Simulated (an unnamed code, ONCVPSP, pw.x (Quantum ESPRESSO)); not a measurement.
**iridium: does the ONCV potential hold in the solid?**

```json
{
  "Element": "iridium",
  "Generator": "ONCVPSP 4.0.1.1 (patched build)",
  "Type": "optimised norm-conserving Vanderbilt (ONCV)",
  "Functional": "PBE",
  "Relativity": "scalar-relativistic",
  "Frozen core": "[Kr] 4d10 4f14",
  "Valence charge": "17",
  "Reference configuration": "5s2 5p6 5d7 (charge +2)",
  "Partial waves": "5s: rc 1.40 bohr, ncon 4, nbas 7, qcut 7.3 1/bohr, 3 projectors, debl 1.3 Ha; 5p: rc 1.75 bohr, ncon 4, nbas 7, qcut 6.6 1/bohr, 1 projector; 5d: rc 2.00 bohr, ncon 3, nbas 7, qcut 6.6 1/bohr, 2 projectors, debl 0.4 Ha",
  "Local potential": "polynomial inside 1.20 bohr (lpopt 5, dvloc0 0 Ha)",
  "Core correction": "Teter function, fcfact 3.25, rcfact 1.3"
}
```

In the s channel the program set the typed energies aside and used -4.251, 0.250, 1.550 Ha. In the d channel the program set the typed energies aside and used -0.897, 0.250 Ha.

Crystal test: bcc Ir in pw.x 7.5, no spin, 15³ k-points, Fermi–Dirac smearing 0.01 Ry, cutoffs 130/520 Ry. The reference is all-electron LAPW (unnamed code) with the same functional, mesh and smearing; V0 and B0 come from Birch–Murnaghan fits to the pressures at five volumes. Errors are pseudo minus all-electron; Δ is the rms difference of the E(V) curves that follow from these fits, minima aligned, over ±6 % about the mean V0. Mesh and smearing are coarse, so the numbers serve the comparison and aren't converged zero-temperature values; the lattice is a test structure that the element need not adopt.

All-electron: a0 = 3.113 Å (V0 = 15.09 Å³/atom), B0 = 303.1 GPa.

**Question.** How far does the potential miss the all-electron equation of state?

**Answer.** mean pressure error (GPa): -9.79; a0 (Å): 3.079; a0 error (%): -1.09; B0 error (%): +7.1; Δ (meV/atom): 33.5. This is a poor potential for the solid.

```
V (Å³/atom)  P all-electron (GPa)  P pseudo (GPa)
     14.401                 15.87            4.56
     14.780                  6.56           -3.89
     15.159                 -1.43          -11.13
     15.538                 -8.29          -17.35
     15.917                -14.17          -22.62
```

**Question.** At the middle volume, how do free energy and pressure move when the wave cutoff is lowered (ecutrho kept at four times it)?

**Answer.**

| cutoff (Ry) | shift of F (meV/atom) | shift of P (GPa) |
| --- | --- | --- |
| 58 | +28.9 | -0.15 |
| 78 | +11.7 | -0.18 |
| 104 | +6.3 | -0.02 |

Input at the middle volume:

```
&control
  calculation='scf', prefix='x', pseudo_dir='./', outdir='./tmp', tstress=.true., disk_io='low'
/
&system
  ibrav=0, nat=1, ntyp=1, ecutwfc=130, ecutrho=520, nbnd=17,
  occupations='smearing', smearing='fd', degauss=0.01
/
&electrons
  conv_thr=1e-09, mixing_beta=0.4, electron_maxstep=70
/
ATOMIC_SPECIES
Ir 1.0 Ir.UPF
CELL_PARAMETERS angstrom
  -1.55908641 1.55908641 1.55908641
  1.55908641 -1.55908641 1.55908641
  1.55908641 1.55908641 -1.55908641
ATOMIC_POSITIONS crystal
Ir 0.0000 0.0000 0.0000
K_POINTS automatic
15 15 15 0 0 0
```

```bash
pw.x < Ir.scf.in > Ir.scf.out
```

Lines of the output:

```
Message from routine setup:
     using ibrav=0 with symmetry is DISCOURAGED, use correct ibrav instead
     lattice parameter (alat)  =       5.1030  a.u.
     unit-cell volume          =     102.2980 (a.u.)^3
     number of electrons       =        17.00
     number of Kohn-Sham states=           17
     kinetic-energy cutoff     =     130.0000  Ry
     charge density cutoff     =     520.0000  Ry
     scf convergence threshold =      1.0E-09
     Exchange-correlation= PBE
     number of k points=   120  Fermi-Dirac smearing, width (Ry)=  0.0100
     iteration #  1     ecut=   130.00 Ry     beta= 0.40
     total energy              =    -220.11493581 Ry
     estimated scf accuracy    <       4.20211822 Ry
     iteration #  2     ecut=   130.00 Ry     beta= 0.40
     total energy              =    -220.49663575 Ry
     estimated scf accuracy    <       0.20369268 Ry
     iteration #  3     ecut=   130.00 Ry     beta= 0.40
     total energy              =    -220.55249839 Ry
     estimated scf accuracy    <       0.00251358 Ry
     iteration #  4     ecut=   130.00 Ry     beta= 0.40
     c_bands:  1 eigenvalues not converged
     total energy              =    -220.55180156 Ry
     estimated scf accuracy    <       0.00817006 Ry
     iteration #  5     ecut=   130.00 Ry     beta= 0.40
     total energy              =    -220.55492127 Ry
     estimated scf accuracy    <       0.00092159 Ry
     iteration #  6     ecut=   130.00 Ry     beta= 0.40
     total energy              =    -220.55446773 Ry
     estimated scf accuracy    <       0.00076898 Ry
     iteration #  7     ecut=   130.00 Ry     beta= 0.40
     total energy              =    -220.55461935 Ry
     estimated scf accuracy    <       0.00000252 Ry
     iteration #  8     ecut=   130.00 Ry     beta= 0.40
     total energy              =    -220.55462379 Ry
     estimated scf accuracy    <       0.00000003 Ry
     iteration #  9     ecut=   130.00 Ry     beta= 0.40
     total energy              =    -220.55462334 Ry
     estimated scf accuracy    <       0.00000122 Ry
     iteration # 10     ecut=   130.00 Ry     beta= 0.40
     total energy              =    -220.55462357 Ry
     estimated scf accuracy    <       0.00000001 Ry
     iteration # 11     ecut=   130.00 Ry     beta= 0.40
     total energy              =    -220.55462355 Ry
     estimated scf accuracy    <       0.00000003 Ry
     iteration # 12     ecut=   130.00 Ry     beta= 0.40
     total energy              =    -220.55462356 Ry
     estimated scf accuracy    <          1.7E-09 Ry
     iteration # 13     ecut=   130.00 Ry     beta= 0.40
     the Fermi energy is    23.4928 ev
!    total energy              =    -220.55462355 Ry
     estimated scf accuracy    <          3.6E-10 Ry
     smearing contrib. (-TS)   =      -0.00982331 Ry
     The total energy is F=E-TS. E is the sum of the following terms:
     one-electron contribution =     -40.43495987 Ry
     hartree contribution      =      30.96143424 Ry
     xc contribution           =     -32.58340346 Ry
     ewald contribution        =    -178.48787115 Ry
     convergence has been achieved in  13 iterations
          total   stress  (Ry/bohr**3)                   (kbar)     P=     -111.31
```

The run at the middle volume (120 k-points, 13 iterations) took about 3.3 min on one core of a shared host (Neoverse-N1, 64 threads, 124 GiB, load 51).
